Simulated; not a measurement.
Theory: DFT PBE, scalar-relativistic, plane waves, PAW. All cells share a 420 eV cutoff and Γ-centred k meshes spaced about 0.3 Å⁻¹ or finer (0.25 for metals, 2π included). No spin polarisation. Cell and atoms relax within the symmetry of the start, first on a coarse mesh.

One candidate of a structure search for AlCu6 was a random cell (P4mm), with a guessed size:

Space group P4mm (No. 99). a = 4.639 Å, b = 4.639 Å, c = 5.187 Å, α = 90.00°, β = 90.00°, γ = 90.00°
```json
{"atom": "Al", "site": "1b", "symmetry": "4mm", "x": "0.5000", "y": "0.5000", "z": "0.2266"}
{"atom": "Cu", "site": "4d", "symmetry": "..m", "x": "0.7391", "y": "0.7391", "z": "0.7653"}
{"atom": "Cu", "site": "2c", "symmetry": "2mm.", "x": "0.5000", "y": "0.0000", "z": "0.1062"}
```

Task: Where does the relaxation end?

Result: It goes from P4mm at 15.9 Å³/atom to P4/mmm at 13.3 Å³/atom. Conventional cell: a = 5.110 Å, c = 3.574 Å. Around Al lie 12 Cu at 2.56–2.57 Å; Cu on a site of symmetry m2m has 8 Cu at 2.49–2.62 Å and 2 Al at 2.57 Å; Cu on a site of symmetry mmm is surrounded by 8 Cu at 2.54 Å and 2 Al at 2.56 Å.

```cif
data_structure
_symmetry_space_group_name_H-M 'P4/mmm'
_symmetry_Int_Tables_number 123
_cell_length_a 5.1105
_cell_length_b 5.1105
_cell_length_c 3.5735
_cell_angle_alpha 90.000
_cell_angle_beta 90.000
_cell_angle_gamma 90.000
_cell_volume 93.33
loop_
_atom_site_label
_atom_site_type_symbol
_atom_site_symmetry_multiplicity
_atom_site_Wyckoff_symbol
_atom_site_fract_x
_atom_site_fract_y
_atom_site_fract_z
_atom_site_occupancy
Al1 Al 1 c 0.50000 0.50000 0.00000 1
Cu1 Cu 4 k 0.75595 0.75595 0.50000 1
Cu2 Cu 2 f 0.50000 0.00000 0.00000 1
```

Task: How far does this end lie above the lowest AlCu6 cell of the search, and what is that cell?

Result: It lies 139 meV/atom above the lowest cell, which is no proven ground state. Space group P6_3/m (No. 176), hexagonal, a = 6.845 Å, c = 4.233 Å. Al has 12 Cu at 2.59–2.60 Å; Cu on its first site is surrounded by 9 Cu at 2.57–2.60 Å and 3 Al at 2.59 Å; Cu on its second site is surrounded by 11 Cu at 2.57–2.60 Å and 1 Al at 2.60 Å. Counting all near atoms (those within 1.25 times the shortest distance at each site), the guess's end has Al 12, Cu 10 and the lowest cell has Al 12, Cu 12. The lowest cell has 12.3 Å³/atom and no gap on its mesh; the guess's end has none either.

The guess's end is held by its symmetry and can be a saddle point. Some candidate types were left out of the draw beforehand, so a known form may be missing.

Time and hardware: 3 of the runs behind this (PBE cell relaxation; inputs of 7 to 14 atoms) took 50 s to 2.2 min of wall time each, on one thread of Intel Xeon 6975P-C (Granite Rapids). Launch command: `dft run input.yaml --threads 1 --pin off --max-ram 2560MiB --backend cpu --events-out ev --progress --plain --runs-dir out`. The hosts were shared, so the times are rough. The program was a development build.
